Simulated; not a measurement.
**Sn3Au2: settings compared**

The command:

```bash
dft run input.yaml --threads 1 --pin off --max-ram 2560MiB --backend cpu --events-out ev --progress --plain --runs-dir out
```

Input:

```yaml
crystal:
  lattice:
    - [6.435513, 0.0, 0.0]
    - [3.217757, -7.924474, 0.0]
    - [1.61856, 0.0, -4.868401]
  atoms:
    - { symbol: Au, position: [0.1086, 0.7828, 0.0] }
    - { symbol: Au, position: [0.8914, 0.2172, 0.0] }
    - { symbol: Au, position: [0.5, 0.5, 0.5] }
    - { symbol: Au, position: [0.0, 0.5, 0.5] }
    - { symbol: Sn, position: [0.6848, 0.0, 0.526] }
    - { symbol: Sn, position: [0.3152, 0.0, 0.474] }
    - { symbol: Sn, position: [0.5526, 0.2422, 0.8188] }
    - { symbol: Sn, position: [0.2052, 0.2422, 0.1812] }
    - { symbol: Sn, position: [0.4474, 0.7578, 0.1812] }
    - { symbol: Sn, position: [0.7948, 0.7578, 0.8188] }
  symmetry: { tolerance: 0.0003 }
kpoints:
  mp_grid: { grid: [3, 3, 4], shift: [0, 0, 0] }
magnetization:
  spin_polarized: false
scf:
  occupations: { method: gaussian, width: 0.1886 }
hamiltonian:
  pseudopotentials: { kind: paw }
  xc: r2scan
basis:
  ecutwfc: 500
output:
  forces: true
  stress: true
  eigenvalues: true
```

Origin of the cell: a known structure type with other elements, at an estimated volume, so it need not be a known compound.

Output of this run (shortened):

```
Pseudopotentials: kind: paw
Pseudopotential: Au, paw, valence charge 19, recommended cutoff 500 eV (meta_gga), Au.paw
Pseudopotential: Sn, paw, valence charge 14, recommended cutoff 500 eV (meta_gga), Sn.paw
Functional definition: r2SCAN
  exchange = r2scan_x(k0 = k0, k1 = k1, a1 = a1)
  correlation = r2scan_c
Crystal: 10 atoms, lattice volume = 248.279 Å³
Basis set: ecut = 500 eV, 6345 PW (Γ), exchange–correlation on 192×256×160 points (64 copies of the dense FFT grid, shifted against one another)
Bands: 96, of which v1, the nominal top of the filled ones, is band 80 counted from 1 (79 counted from 0)
Symmetry: 4 space group operations
Space group: C2/m (ITA 12), of the structure as read, at distance tolerance 1.9e-3 Å
[… 7 lines left out …]
Initial density: superposition of atomic densities (neutral atoms: chi_scale 0, normalization atom), corrected by the library's trained network
Functional: x = r2scan, c = r2scan; τ floored in thin density (d = 2e-4 eV/Å³)
SCF iter   1: F=—  HF=-88877.119118 eV  Δρ=8.42e-3  dr2=2.07e-1  dr2_τ=9.93e-2  defer=4
SCF iter   2: F=—  HF=-88877.213067 eV  Δρ=8.18e-3  dr2=1.63e-1  dr2_τ=2.89e-2  defer=99
SCF iter   3: F=—  HF=-88877.169315 eV  Δρ=7.99e-4  dr2=2.38e-3  dr2_τ=1.36e-4  defer=99
SCF iter   4: F=—  HF=-88877.169630 eV  Δρ=2.79e-4  dr2=2.72e-4  dr2_τ=1.57e-5  defer=99
SCF iter   5: F=—  HF=-88877.169593 eV  Δρ=9.66e-5  dr2=1.73e-5  dr2_τ=1.59e-6  defer=99
SCF iter   6: F=—  HF=-88877.169731 eV  Δρ=2.44e-5  dr2=2.20e-6  dr2_τ=7.63e-8  defer=74
SCF iter   7: F=—  HF=-88877.169731 eV  Δρ=6.92e-6  dr2=1.37e-7  dr2_τ=1.07e-8  defer=74
SCF iter   8: F=-88877.169731 eV  HF=-88877.169731 eV  Δρ=2.36e-6  dr2=1.16e-8  dr2_τ=1.28e-9
SCF 1 converged in 8 iterations: F = -88877.169731 eV  dr2 = 1.16e-8
SCF converged after 8 iterations
Free energy (F): -88877.169731 eV
Harris-Foulkes:  -88877.169731 eV  (|F-HF|=2.72e-9)
Internal energy: -88877.082917 eV  (E = F + TS)
E sigma→0 (E₀):  -88877.126324 eV
Entropy (-TS):   -0.086814 eV (-8.681 meV/atom)
Fermi energy:    11.707474 eV
--- Per-component energies (eV) ---
  E_band       = -1989.462632
  E_kinetic    = 3575.171080
  E_local      = -15493.289874  (includes V_loc(G=0)·N_el)
  E_nonlocal   = 106.501943
  E_hartree    = 7632.810630
  E_xc         = -3130.456393
  E_vxc        = -1871.610802  (∫ρ·V_xc dr)
  E_paw        = -63887.875876  (= ΣΔE_a)
  E_vpaw       = -3698.577435  (= ΣTr[D̂ρ^β])
  E_aug_tail   = 0.002860  (compensation charges beyond the density's cutoff)
  E_vtau       = 126.717103  (kinetic-family band-sum trace: ∫τ·v_τ [+ j·A + Jᵃ·Aᵃ] dr)
  E_ewald      = -17683.653912
  E_core_change = 3.706624  (= ΣΔE_core)
  E_smearing   = -0.086814  (= −TS)
  Σ components = -88877.169731   (vs F -88877.169731, Δ=0.00e0)
--- Forces (eV/Å), atoms counted from 1 ---
  atom   1  Au     0.000000    -0.245120    -0.000000
[… 4 lines left out …]
  atom   6  Sn    -2.442741    -0.000000    -5.123615
  atom   7  Sn     3.202890    -3.388276     0.643006
  atom   8  Sn    -3.202890    -3.388276    -0.643006
  atom   9  Sn    -3.202890     3.388276    -0.643006
  atom  10  Sn     3.202890     3.388276     0.643006
  max |Σ_I F_I| component: 4.44e-16 eV/Å
--- Stress (GPa, compression-positive) ---
       18.323946      -0.000000       0.028644
       -0.000000      21.431372       0.000000
        0.028644       0.000000      19.605823
  P = ⅓ Tr σ = 19.7870 GPa (197.870 kbar)
```

The same input was run again with these changes:

1. `kpoints.mp_grid.grid` [3, 3, 4] → [4, 4, 5]
2. `kpoints.mp_grid.grid` [3, 3, 4] → [2, 2, 3]
3. `hamiltonian.hubbard` default → { sites: [{ species: Au, l: d, u_eff: 4.0 }], double_counting: amf }
4. `basis.xc_grid` default → 2; `basis.ecutwfc` 500 → "450 eV"

```csv
run,end,SCF iterations,P (GPa),max force component (eV/Å),gap on mesh (eV),moment (μB),ΔE(σ→0) (meV/atom)
base,converged,8,19.79,5.124,–,–,0
1,converged,7,19.65,5.246,–,–,-12.45
2,converged,8,20.03,5.121,–,–,-1.02
3,converged,12,19.77,5.129,–,–,–
4,converged,8,19.79,5.124,–,–,1.40
```

Energies are compared only where functional, datasets, charge and starting cell are the same.

Not properties of the system: run 2 (too coarse or loose: `kpoints.mp_grid.grid` = [2, 2, 3]).

Caveats of the base run: no spin-orbit coupling, though heavy elements are present; the given cell is far from equilibrium, with atoms too close or a volume far off; the k mesh is coarse if the cell is a metal; wide smearing.

Run 4: the cutoff lies below the datasets' advice.

The base run took 55 s on 1 thread of Arm Neoverse V2, on a shared host, peak memory 1.1 GiB, from the program's own first density.
